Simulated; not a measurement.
input.yaml

```yaml
crystal:
  lattice:
    - [0.0, 3.545099003, 3.545099003]
    - [3.545099003, 0.0, 3.545099003]
    - [3.545099003, 3.545099003, 0.0]
  atoms:
    - { symbol: Pb, position: [0.125, 0.125, 0.125] }
    - { symbol: Pb, position: [0.875, 0.875, 0.875] }
hamiltonian:
  xc: lda
  pseudopotentials:
    kind: paw
    paw:
      Pb: "pseudopotentials/Pb.paw"
basis:
  ecutwfc: 420
  fft_grid_basis: typed
kpoints:
  mp_grid: { grid: [9, 9, 9], shift: [0, 0, 0] }
magnetization:
  spin_polarized: false
scf:
  occupations: { method: fermi_dirac, width: 0.1 }
  lower_state_search: "off"
output:
  stress: true
```

and its output:

```
Warning: the record states the generating functional pbe (its physics header spells it `PBE`), which answers neither for hamiltonian.xc's functional nor for the lda family's — results may be inconsistent (PPs are generated against a specific XC)
Engine: dft, aarch64-unknown-linux-gnu
Pseudopotentials: kind: paw
Pseudopotential: Pb, paw, valence charge 14, recommended cutoff 420 eV (normal) 
Functional definition: SPW92
  exchange = slater_x
  correlation = pw_c
Crystal: 2 atoms, lattice volume = 89.108 Å³
Basis set: ecut = 420 eV, 1807 PW (Γ)
Bands: 18, of which v1, the nominal top of the filled ones, is band 14 counted from 1 (13 counted from 0)
Symmetry: 48 space group operations
Space group: Fd-3m (ITA 227), of the structure as read, at distance tolerance 4.5e-5 Å
k-points: 35 of 729
Non-local potential: Pb, projectors of the file, l = 0: 2, l = 1: 2, l = 2: 2, l = 3: 2
PAW form: soft (Blöchl's): semilocal exchange-correlation on the pseudo side does not see the compensation charge
PAW frozen core: Pb, regenerated for the run's functional, and the local potential with it (the file was generated under x = pbe(κ = 0.804, μ = 0.2195149727645171), c = pbe(β = 0.06672455060314922))
PAW one-centre angular grid: Pb, 590 points (default); XC on 64 Gauss nodes
Initial density: superposition of atomic densities (neutral atoms: chi_scale 0, normalization atom), corrected by the library's trained network
Initial wavefunctions: pseudopotential atomic-orbital guess
Functional: x = slater, c = lda
SCF iter   1: F=—  HF=-23204.001980 eV  |F-HF|=—  |Δ(HF+E_count)|=         —  Δρ=3.68e-3  dr2=9.22e-3  ethr=1.77e-3  ⟨swp⟩=6.0  Hψ=3297  notcnv=0
SCF iter   2: F=—  HF=-23203.996638 eV  |F-HF|=—  |Δ(HF+E_count)|=   5.34e-3  Δρ=7.54e-4  dr2=2.54e-4  ethr=3.29e-5  ⟨swp⟩=2.3  Hψ=1357  notcnv=0
SCF iter   3: F=—  HF=-23203.996703 eV  |F-HF|=—  |Δ(HF+E_count)|=   6.46e-5  Δρ=2.20e-4  dr2=2.53e-5  ethr=9.07e-7  ⟨swp⟩=2.7  Hψ=1126  notcnv=0
SCF iter   4: F=—  HF=-23203.996727 eV  |F-HF|=—  |Δ(HF+E_count)|=   2.42e-5  Δρ=1.79e-5  dr2=3.21e-7  ethr=9.05e-8  ⟨swp⟩=2.0  Hψ=707  notcnv=0
iter 5 did not close the SCF: its close was put off for the readings that it lacked (scf_convergence_deferred on its scf_iter line)
SCF iter   5: F=-23203.996727 eV  HF=-23203.996727 eV  |F-HF|=2.56e-9  |Δ(HF+E_count)|=   1.14e-8  Δρ=3.17e-6  dr2=6.42e-9  ethr=1.15e-9  ⟨swp⟩=2.0  Hψ=1140  notcnv=0
SCF iter   6: F=-23203.996727 eV  HF=-23203.996727 eV  |F-HF|=2.91e-11  |Δ(HF+E_count)|=  1.64e-10  Δρ=1.61e-7  dr2=2.15e-11  ethr=2.29e-11  ⟨swp⟩=1.9  Hψ=1921  notcnv=0
SCF 1 converged in 6 iterations: F = -23203.996727 eV  dr2 = 2.15e-11
SCF converged after 6 iterations
Free energy (F): -23203.996727 eV
Harris-Foulkes:  -23203.996727 eV  (|F-HF|=2.91e-11)
Internal energy: -23203.974276 eV  (E = F + TS)
E sigma→0 (E₀):  -23203.985501 eV
Entropy (-TS):   -0.022451 eV (-11.225 meV/atom)
Fermi energy:    5.678012 eV
--- Per-component energies (eV) ---
  E_band       = -213.810524
  E_kinetic    = 579.428624
  E_local      = -2846.821049  (includes V_loc(G=0)·N_el)
  E_nonlocal   = 707.653557
  E_hartree    = 1144.789471
  E_xc         = -435.736668
  E_vxc        = -264.017033  (∫ρ·V_xc dr)
  E_paw        = -20208.859265  (= ΣΔE_a)
  E_vpaw       = -679.633792  (= ΣTr[D̂ρ^β])
  E_aug_tail   = 0.000095  (compensation charges beyond the density's cutoff)
  E_ewald      = -2144.273612
  E_core_change = -0.155427  (= ΣΔE_core)
  E_smearing   = -0.022451  (= −TS)
  E_closure    = -0.000000  (closes the sum)
  Σ components = -23203.996727   (vs F -23203.996727, Δ=0.00e0)
--- Stress (GPa, compression-positive) ---
       -2.900485       0.000000      -0.000000
       -0.000000      -2.900485       0.000000
        0.000000      -0.000000      -2.900485
  P = ⅓ Tr σ = -2.9005 GPa (-29.005 kbar)
```

Command:

```sh
dft run input.yaml --threads 2 --pin off --max-ram 5120MiB --backend cpu --events-out ev --progress --plain --runs-dir out
```

On 2 threads of Arm Neoverse V1 (shared host) this took about 2.4 s of wall time and 4.5 s of CPU time.
